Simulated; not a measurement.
## What strain does to LaSb (zincblende)

Zincblende LaSb, relaxed with r2SCAN. Space group F-43m (No. 216), cubic; conventional cell a = 7.274 Å, 48.11 Å³ an atom. La is surrounded by 4 Sb at 3.15 Å; Sb is surrounded by 4 La at 3.15 Å.

The axes x, y and z are those of this cell:
```
La Sb
1.0
     0.00000    3.63697    3.63697
     3.63697    0.00000    3.63697
     3.63697    3.63697    0.00000
La Sb
1 1
Direct
  0.00000 0.00000 0.00000
  0.25000 0.25000 0.25000
```

Unstrained: With PBE the gap is 1.310 eV and direct, at W. With r2SCAN the gap is 1.539 eV and direct, at W. HSE06 gives a direct gap of 1.837 eV at W. Meshes: PBE 6×6×6, r2SCAN 6×6×6, HSE06 4×4×4. Strains are changes of length per length. After each strain the atoms were relaxed again with r2SCAN within the symmetry that the strain leaves, so tilts or polar shifts that break it weren't tested; points keep the names that they have in the unstrained zone. Values at 0 K without nuclear motion; spin polarisation is off, and the phase may be a hypothetical one.

Changes of the least gap in eV (an overlap counts as a negative gap):
```tsv
strain	volume change (%)	space group	PBE	r2SCAN	HSE06	energy rise, r2SCAN (meV/atom)
uniaxial -3.46 % along x	-3.5	I-4m2	–	–	-0.102	–
epitaxial +2.83 % in the xy plane, free normal strain -6.02 %	-0.6	I-4m2	–	–	-0.134	–
biaxial -1.18 % in x and y, z held	-2.3	I-4m2	–	–	-0.040	–
```

Uniaxial -3.46 % along x, other directions held. HSE06: the gap goes from 1.837 to 1.735 eV (-0.102 eV).

Epitaxial +2.83 % in the xy plane, free normal strain -6.02 %. HSE06: the gap goes from 1.837 to 1.703 eV (-0.134 eV); the edges move from W to X.

Biaxial -1.18 % in x and y, z held. HSE06: the gap goes from 1.837 to 1.797 eV (-0.040 eV).

Spin-orbit coupling is left out, which matters wherever the heavy atoms make up the band edges.

The meshes of the hybrids are coarse, so their gaps aren't converged to the digits shown.

Wall-clock times with 2 atoms in the input: PBE single point, 2.2 s; r2SCAN single point, 4.4 s; HSE06 single point (4 runs), 67 to 74 s each. They ran on 4 threads of AMD EPYC (Zen 3), where recorded. Launch command of the longest: `dft run input.yaml --threads 4 --pin off --max-ram 3686MiB --backend cpu --events-out ev --progress --plain --runs-dir out`. Each time covers all that its run computed. Some hosts were shared with other jobs. The program was a development build.
